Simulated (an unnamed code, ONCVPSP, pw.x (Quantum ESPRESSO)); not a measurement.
## Equation-of-state test of one ONCV potential (Ra (Z = 88))

Ra (Z = 88), optimised norm-conserving Vanderbilt (ONCV), made with ONCVPSP 4.0.1.1 (patched build) (PBEsol, scalar-relativistic). Core [Xe] 4f14 5d10, reference 6s2 6p6 (charge +2). Waves: 6s: rc 2.75 bohr, ncon 3, nbas 6, qcut 3.9 1/bohr, 2 projectors, debl 3.75 Ha; 6p: rc 2.20 bohr, ncon 4, nbas 7, qcut 4.5 1/bohr, 2 projectors, debl 2.3 Ha; d scattering state at 0.16 Ha: rc 2.20 bohr, ncon 4, nbas 8, qcut 3.7 1/bohr, local; f scattering state at 0.2 Ha: rc 2.80 bohr, ncon 4, nbas 8, qcut 4 1/bohr, 3 projectors, debl 3.1 Ha. Local part: the d channel. Core correction: Teter function, fcfact 3.25, rcfact 1.65.

In the s channel the program set the typed energies aside and used -1.739, 0.050 Ha. In the d channel the program set the typed energies aside and used 0.050 Ha. In the f channel the program set the typed energies aside and used -0.303, 2.797, 5.897 Ha.

Crystal test: bcc Ra in pw.x 7.5, no spin, 9³ k-points, Fermi–Dirac smearing 0.01 Ry, cutoffs 60/240 Ry. The reference is all-electron LAPW (unnamed code) with the same functional, mesh and smearing; V0 and B0 come from Birch–Murnaghan fits to the pressures at five volumes. Errors are pseudo minus all-electron; Δ is the rms difference of the E(V) curves that follow from these fits, minima aligned, over ±6 % about the mean V0. Mesh and smearing are coarse, so the numbers serve the comparison and aren't converged zero-temperature values; the lattice is a test structure that the element need not adopt.

All-electron: a0 = 5.065 Å (V0 = 64.97 Å³/atom), B0 = 8.3 GPa.

Task: How far does the potential miss the all-electron equation of state?

Result: mean pressure error (GPa): +0.55; a0 (Å): 5.185; a0 error (%): +2.36; B0 error (%): +1.2; Δ (meV/atom): 8.5. This is a poor potential for the solid.

```tsv
V (Å³/atom)	P all-electron (GPa)	P pseudo (GPa)
64.820	0.02	0.66
66.526	-0.19	0.41
68.232	-0.37	0.18
69.938	-0.54	-0.03
71.644	-0.69	-0.22
```

Task: At the middle volume, how do free energy and pressure move when the wave cutoff is lowered (ecutrho kept at four times it)?

Result:

```
cutoff (Ry)  shift of F (meV/atom)  shift of P (GPa)
         27                  +41.2             -0.02
         36                  +19.9             +0.01
         48                  +13.6             -0.04
```

Input at the middle volume:

```
&control
  calculation='scf', prefix='x', pseudo_dir='./', outdir='./tmp', tstress=.true., disk_io='none'
/
&system
  ibrav=0, nat=1, ntyp=1, ecutwfc=60, ecutrho=240, nbnd=12,
  occupations='smearing', smearing='fd', degauss=0.01
/
&electrons
  conv_thr=1e-09, mixing_beta=0.4, electron_maxstep=70
/
ATOMIC_SPECIES
Ra 1.0 Ra.UPF
CELL_PARAMETERS angstrom
  -2.57420247 2.57420247 2.57420247
  2.57420247 -2.57420247 2.57420247
  2.57420247 2.57420247 -2.57420247
ATOMIC_POSITIONS crystal
Ra 0.0000 0.0000 0.0000
K_POINTS automatic
9 9 9 0 0 0
```

```bash
pw.x < Ra.scf.in > Ra.scf.out
```

Lines of the output:

```
Message from routine setup:
     using ibrav=0 with symmetry is DISCOURAGED, use correct ibrav instead
     lattice parameter (alat)  =       8.4256  a.u.
     unit-cell volume          =     460.4524 (a.u.)^3
     number of electrons       =        10.00
     number of Kohn-Sham states=           12
     kinetic-energy cutoff     =      60.0000  Ry
     charge density cutoff     =     240.0000  Ry
     scf convergence threshold =      1.0E-09
     Exchange-correlation= PBESOL
     number of k points=    35  Fermi-Dirac smearing, width (Ry)=  0.0100
     iteration #  1     ecut=    60.00 Ry     beta= 0.40
     total energy              =     -55.46659196 Ry
     estimated scf accuracy    <       1.68168206 Ry
     iteration #  2     ecut=    60.00 Ry     beta= 0.40
     total energy              =     -55.45054921 Ry
     estimated scf accuracy    <       0.22679795 Ry
     iteration #  3     ecut=    60.00 Ry     beta= 0.40
     total energy              =     -55.49444643 Ry
     estimated scf accuracy    <       0.00300892 Ry
     iteration #  4     ecut=    60.00 Ry     beta= 0.40
     total energy              =     -55.49485761 Ry
     estimated scf accuracy    <       0.00012619 Ry
     iteration #  5     ecut=    60.00 Ry     beta= 0.40
     c_bands:  1 eigenvalues not converged
     total energy              =     -55.49489099 Ry
     estimated scf accuracy    <       0.00000426 Ry
     iteration #  6     ecut=    60.00 Ry     beta= 0.40
     total energy              =     -55.49489219 Ry
     estimated scf accuracy    <       0.00000010 Ry
     iteration #  7     ecut=    60.00 Ry     beta= 0.40
     total energy              =     -55.49489226 Ry
     estimated scf accuracy    <       0.00000001 Ry
     iteration #  8     ecut=    60.00 Ry     beta= 0.40
     total energy              =     -55.49489226 Ry
     estimated scf accuracy    <          1.3E-09 Ry
     iteration #  9     ecut=    60.00 Ry     beta= 0.40
     the Fermi energy is     6.0590 ev
!    total energy              =     -55.49489226 Ry
     estimated scf accuracy    <          2.2E-11 Ry
     smearing contrib. (-TS)   =      -0.00523849 Ry
     The total energy is F=E-TS. E is the sum of the following terms:
     one-electron contribution =     -10.17681057 Ry
     hartree contribution      =       7.42541905 Ry
     xc contribution           =     -15.33251369 Ry
     ewald contribution        =     -37.40574857 Ry
     convergence has been achieved in   9 iterations
          total   stress  (Ry/bohr**3)                   (kbar)     P=        1.81
     Message from routine punch:
     Nothing written, as per user request (disk_io='none')
```

The run at the middle volume (35 k-points, 9 iterations) took about 26 s on one core of a shared host (Neoverse-V2, 96 threads, 742 GiB, load 32).
